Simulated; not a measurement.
Computed with an electronic-structure code, DFT PBE, scalar-relativistic, plane waves, PAW, and for the lanthanide a 4f-in-core norm-conserving potential. All cells share a 630 eV cutoff and Γ-centred k meshes spaced at most about 0.3 Å⁻¹ (about 0.25 or finer for metals, 2π included). No spin polarisation.

Each guess is relaxed in cell and atoms at zero pressure, on a coarse mesh first where it starts far from rest and then on a converged one. The steps can't lower the symmetry of the start, but it can rise. Energies are static (0 K, no zero-point motion).

Two unrelaxed guesses for DyGe₃P:

A.

```
CELL_PARAMETERS angstrom
4.55485 0.00000 0.00000
0.00000 4.55485 0.00000
0.00000 0.00000 4.55485
ATOMIC_POSITIONS crystal
Dy 0.00000 0.00000 0.00000
Ge 0.00000 0.50000 0.50000
Ge 0.50000 0.00000 0.50000
Ge 0.50000 0.50000 0.00000
P 0.50000 0.50000 0.50000
```

B.

```
CELL_PARAMETERS angstrom
4.82691 0.00000 0.00000
0.00000 4.82691 0.00000
0.00000 0.00000 4.82691
ATOMIC_POSITIONS crystal
Dy 0.50000 0.50000 0.50000
Ge 0.50000 0.00000 0.00000
Ge 0.00000 0.50000 0.00000
Ge 0.00000 0.00000 0.50000
P 0.00000 0.00000 0.00000
```

Task: Do they relax into the same structure? If not, which is lower?

Result: Yes. Both fall into one structure. A: Pm-3m at 18.9 Å³/atom → Pm-3m (antiperovskite type) at 22.4 Å³/atom; B: Pm-3m at 22.5 Å³/atom → Pm-3m (antiperovskite type) at 22.4 Å³/atom. Conventional cell: a = 4.822 Å. Around Dy lie 12 Ge at 3.41 Å; Ge is surrounded by 2 P at 2.41 Å, 4 Dy at 3.41 Å and 8 Ge at 3.41 Å; P has 6 Ge at 2.41 Å.

Space group Pm-3m (No. 221). a = 4.822 Å, b = 4.822 Å, c = 4.822 Å, α = 90.00°, β = 90.00°, γ = 90.00°
| atom | site | symmetry | x | y | z |
| --- | --- | --- | --- | --- | --- |
| Dy | 1a | m-3m | 0.0000 | 0.0000 | 0.0000 |
| Ge | 3c | 4/mm.m | 0.0000 | 0.5000 | 0.5000 |
| P | 1b | m-3m | 0.5000 | 0.5000 | 0.5000 |

Ends held by symmetry can be saddle points. This end isn't the lowest form computed: that has space group P4mm (No. 99) and lies 0.58 eV/atom below it. Even the lowest of the cells shown lies +0.21 eV/atom against the elements. Some structure types and database cells were kept out of the candidates from the start, so a known form may be missing.

The lanthanide is trivalent by construction, without f bands, f moments or other valences. The reference runs of the other elements, and any phases without the lanthanide, used 420 eV, which shifts energies against them by under 10 meV/atom. The lanthanide's reference is the lowest of its hcp, dhcp and fcc cells.
